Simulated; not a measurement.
Crystal: CrN.

```
Cr N
1.0
     2.60648    0.00000    0.00000
     0.00000    2.60648    0.00000
     0.00000    0.00000    2.60648
Cr N
1 1
Direct
  0.00000 0.00000 0.00000
  0.50000 0.50000 0.50000
```

The cell comes from a database or a generator and needn't be the stable form of this composition.

Base run:

| Quantity | Value |
| --- | --- |
| Program | unnamed code |
| Functional | PBE |
| Potentials or basis | built-in PAW |
| Cutoff | 420 eV (not typed: the program's choice for these potentials) |
| k mesh | 10 × 10 × 10 |
| Occupations | fermi-dirac, width 0.05 eV |
| Spin | collinear spin, ferromagnetic start |
| Starting moments | [3.0, 0.0] μB |
| Hubbard terms | Cr d U = 5 eV |

Its results: band gap on the k mesh none (metal or under the smearing width); pressure 28.8 GPa; net moment 3.00 μB per cell; site moments Cr +3.26; N -0.74 μB.

The run is repeated on the same cell with these changes: hubbard terms from Cr d U = 5 eV to Cr d U = 2 eV. What comes out?

Band gap on the k mesh none (metal or under the smearing width); pressure 15.8 GPa; net moment 2.98 μB per cell; site moments Cr +2.99; N -0.46 μB.

Caveats: the magnetic or orbital state may not be the lowest; a cell with one magnetic atom can't hold antiferromagnetic order, which such compounds often take; the pressure on the cell as given is tens of GPa (some runs).

Cost: of two timed runs behind this (PBE+U band structure; inputs of 2 atoms), the shorter took 11 s of wall time and the longer 20 s, on 2 threads of Arm Neoverse N1. Launch command: `dft run input.yaml --threads 2 --pin off --max-ram 5632MiB --backend cpu --events-out ev --progress --plain --runs-dir out`. The hosts were shared, so the times are rough. The program was a development build.
